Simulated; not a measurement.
## Hf5H2 under compression: one row to predict

The structure comes from a proposed guess, relaxed at this level; another structure or a mixture of phases may lie lower.

The calculation used DFT PBE, scalar-relativistic, plane waves, PAW. Settings of the last relaxation (7-atom cell): 420 eV, 12×12×4 k points, Gaussian smearing of 0.10 eV, no spin polarisation.

```
Hf H
1.0
     3.23299    0.00000    0.00000
    -1.61650    2.79986    0.00000
     0.00000    0.00000   13.16727
Hf H
5 2
Direct
  0.00000 0.00000 0.00000
  0.66667 0.33333 0.78835
  0.33333 0.66667 0.21165
  0.66667 0.33333 0.40132
  0.33333 0.66667 0.59868
  0.00000 0.00000 0.15150
  0.00000 0.00000 0.84850
```

The cell was set to several volumes, with shape and atoms relaxed at each where symmetry leaves them free. Pressure is positive in compression, and energies count from the lowest row. No row has a gap on its mesh.

```tsv
row	V (Å³/atom)	P (GPa)	ΔE (meV/atom)
1	14.984	17.98	104.3
2	15.495	12.55	55.9
3	16.005	?	?
4	16.516	3.63	5.7
5	17.027	0.00	0.0
6	17.538	-3.17	5.1
7	18.049	-5.94	19.7
8	18.730	-9.08	51.8
```

Question: Find B = −V·ΔP/ΔV from rows 4 and 6 and from rows 1 and 2, and from the two its slope B′ and its value B0 at zero pressure.

Answer: Rows 4 and 6 give −(16.516 + 17.538)/2 × (-3.17 − (3.63))/(17.538 − 16.516) = 113.3 GPa at a mean pressure of 0.23 GPa. Rows 1 and 2 give −(14.984 + 15.495)/2 × (12.55 − (17.98))/(15.495 − 14.984) = 161.9 GPa at a mean pressure of 15.27 GPa. So B′ = (161.9 − 113.3)/(15.27 − (0.23)) = 3.23 and B0 = 113.3 − 3.23 × (0.23) = 112.6 GPa. A third-order Birch–Murnaghan fit to all the energies gives B0 = 112.7 GPa and B′ = 3.5.

Question: Estimate the pressure and energy of row 3.

Answer: From row 5, V0 = 17.027 × (1 + (0.00)/112.6) = 17.027 Å³/atom. Murnaghan's form P = (B0/B′)·[(V0/V)^B′ − 1] gives (112.6/3.23) × [(17.027/16.005)^3.23 − 1] = 7.72 GPa; the computed pressure is 7.79 GPa, so the estimate is off by -0.07 GPa. The work of compression from row 4, with the mean of the two pressures, gives ΔE = 5.7 + (7.72 + 3.63)/2 × (16.516 − 16.005)/160.2 × 1000 = 23.8 meV/atom (1 eV/Å³ = 160.2 GPa); the computed value is 23.7 meV/atom.

Spin–orbit coupling, which can matter for Hf, is left out. All volumes keep the k mesh of the relaxed cell. A later test with randomly moved atoms came back to the same energy, though modes that don't fit the test's cell weren't probed.

Wall time of the runs with 7 atoms in the input, where recorded: PBE cell relaxation (2 runs), 31 s to 1.9 min each; PBE fixed-volume relaxation (7 runs), 79 s to 1.9 min each. They ran on one thread of Intel Xeon 6975P-C (Granite Rapids). Launch command: `dft run input.yaml --threads 1 --pin off --max-ram 2560MiB --backend cpu --events-out ev --progress --plain --runs-dir out`. Each time covers all that its run computed. The hosts were shared with other jobs. The program was a development build.
